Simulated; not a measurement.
# Zr2Ag: from a trial structure to a relaxed crystal

The calculation used DFT PBE, scalar-relativistic, plane waves, PAW. Cutoff 420 eV, Γ-centred k mesh, Gaussian smearing, no spin polarisation in the final step.

The start puts Zr2Ag on the sites of a reported TbCd2 cell (P6/mmm, No. 191), with Ag in place of Tb, Zr in place of Cd, at a guessed volume.

```xyz
3
Lattice="4.6418 0.0000 0.0000 -2.3209 4.0199 0.0000 0.0000 0.0000 3.2648" Properties=species:S:1:pos:R:3 pbc="T T T"
Zr    0.0000    2.6799    1.6324
Zr    2.3209    1.3400    1.6324
Ag    0.0000    0.0000    0.0000
```

Steps on the 12×12×14 mesh (3 atoms). 7 of 8 steps are shown, and the free energy counts from the last. Trial steps that were taken back and renewals of the plane-wave basis can be among the rows.

```tsv
step	ΔF (meV/atom)	V (Å³/atom)	P (GPa)
1	209.7	20.31	3.30
2	96.1	20.68	0.65
3	27.4	20.39	1.54
4	5.1	20.58	1.39
5	1.1	20.97	-0.79
6	0.4	20.79	0.05
8	0.0	20.81	0.02
```

A final relaxation ran on a 12×12×14 mesh. The relaxed crystal, P6/mmm (No. 191):

```
Zr Ag
1.0
     5.03503    0.00000    0.00000
    -2.51752    4.36047    0.00000
     0.00000    0.00000    2.84308
Zr Ag
2 1
Cartesian
  0.0000 2.9070 1.4215
  2.5175 1.4535 1.4215
  0.0000 0.0000 0.0000
```

```yaml
Volume_per_atom: 20.81 Å³
Density: 7.72 g/cm³
Energy_over_the_elements: 0.27 eV/atom
Gap_on_the_12×12×14_mesh: 0 eV (a metal)
```

Formation energies are uncorrected and refer to the elements' standard structures at the same level.

The final run used a 12×12×14 mesh on its 3-atom cell and 0.10 eV smearing. The k mesh leaves about 4 meV/atom of noise in metals.

A structure relaxed within its symmetry needn't be a true minimum.

Cost: 2 runs of about 1.8 core-minutes in all, on Arm Neoverse V2 (shared hosts).